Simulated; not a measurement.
# Ge: the cost of one run

Program: an electronic-structure code. Level of theory: DFT PBE, scalar-relativistic, plane waves, PAW. These are calculated values, not measurements.

## (1) Starting point

Symmetry: Fmmm, No. 69, orthorhombic system. Conventional cell: a = 4.751 Å, b = 4.871 Å, c = 8.316 Å, α = 90.00°, β = 90.00°, γ = 90.00°. Around Ge (site symmetry mmm) lie 4 Ge at 2.39 Å. Around Ge (site symmetry 2/m) lie 6 Ge at 2.38 to 2.44 Å.

As a file:

```
Ge
1.0
     0.00000    2.43549    4.15820
     2.37557    0.00000    4.15820
     2.37557    2.43549    0.00000
Ge
3
Cartesian
  2.3756 2.4355 4.1582
  1.1878 0.0000 2.0791
  1.1878 2.4355 2.0791
```

The cell is invented: 4-, 6-connected net of one element (Fmmm, No. 69). Its size is a rough estimate.

## (2) A first look at the guess

Input file input.yaml:

```yaml
crystal:
  lattice:
    - [0.0, 2.43549238, 4.15819582]
    - [2.37556988, 0.0, 4.15819582]
    - [2.37556988, 2.43549238, 0.0]
  atoms:
    - { symbol: Ge, position: [0.5, 0.5, 0.5] }
    - { symbol: Ge, position: [0.0, 0.5, 0.0] }
    - { symbol: Ge, position: [0.5, 0.0, 0.5] }
basis:
  ecutwfc: 420
kpoints:
  mp_grid: { grid: [6, 6, 6] }
hamiltonian:
  xc: pbe
scf:
  occupations: { method: gaussian, width: 0.1 }
  lower_state_search: "off"
output:
  forces: true
  stress: true
  eigenvalues: true
```

Started as:

```console
> dft run input.yaml --threads 1 --pin off --max-ram 2560MiB --backend cpu --events-out ev --progress --plain --runs-dir out
```

What time and memory should one allow on 1 thread of Arm Neoverse V2, shared host?

About 3.1 s, with a peak of 0.33 GiB.
